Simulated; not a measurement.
## RaTe, relaxed from a wurtzite start to space group P6_3/mmc (read at 0.02 Å)

Level of theory: DFT, PBE, scalar-relativistic, no spin polarisation; plane waves to 600 eV with PAW datasets, 4×4×4 k-mesh, Gaussian smearing of 0.05 eV; PAW files: the program's generated set soft_2.

```xyz
4
Lattice="6.1364 0.0000 0.0000 -3.0682 5.3143 0.0000 0.0000 0.0000 7.2176" Properties=species:S:1:pos:R:3 pbc="T T T"
Ra    3.0682    1.7714    0.4536
Ra    0.0000    3.5429    4.0624
Te    3.0682    1.7714    4.0588
Te    0.0000    3.5429    0.4500
```

This is a trial structure: the heavier alkaline earths' oxides and chalcogenides take the rock-salt structure.

The geometry was relaxed with PBE and stays fixed; the gap of the first row includes a band path, the others are on their meshes. A negative pressure means that the level wants a smaller cell.

| level | k-mesh | gap (eV) | P (GPa) | rough cost (core-min) |
| --- | --- | --- | --- | --- |
| PBE | 4×4×4 | 2.03 | 0.0 | – |
| r²SCAN | 4×4×4 | 2.43 | 0.0 | 0.9 |
| PBE with spin–orbit coupling | 4×4×4 | 1.95 | -0.1 | 4 |

Task: And under PBEsol (4×4×4): gap, pressure?

Result: Gap 1.93 eV, pressure -1.0 GPa; cost of the order of 40 core-seconds.

Task: Give the gap and the pressure for LDA (4×4×4).

Result: Gap 1.76 eV, pressure -1.7 GPa; cost of the order of 30 core-seconds.

**Why the levels differ.**

To first order a pressure P at this geometry moves the equilibrium volume by ΔV/V ≈ P/B0, with B0 = 20 GPa from PBE's equation of state: PBE with spin–orbit coupling −0.10/20.3 = −0.5 %, about 58.5 Å³/atom; PBEsol −1.01/20.3 = −5.0 %, about 55.9 Å³/atom; LDA −1.68/20.3 = −8.3 %, about 54.0 Å³/atom (from 58.84). These are estimates, not relaxations, and those over 6 % overshoot where the cell shrinks, since it stiffens.

The pressures rise from LDA over PBEsol to PBE. The gradient terms favour an uneven density and so weaken the binding; PBEsol's are smaller than PBE's, and LDA has none.

Spin–orbit coupling narrows the gap on the mesh by 0.09 eV: it mixes and splits the levels near the band edges, and the outer parts move into the gap.

Kohn–Sham gaps of semilocal functionals lie under measured ones, often by a third or more.

Pressures are a third of the stress tensor's trace; costs are rough, on shared cores.

Hardware used for the timed runs behind this: 2 threads of Arm Neoverse V1. The hosts were shared, and the program was a development build.
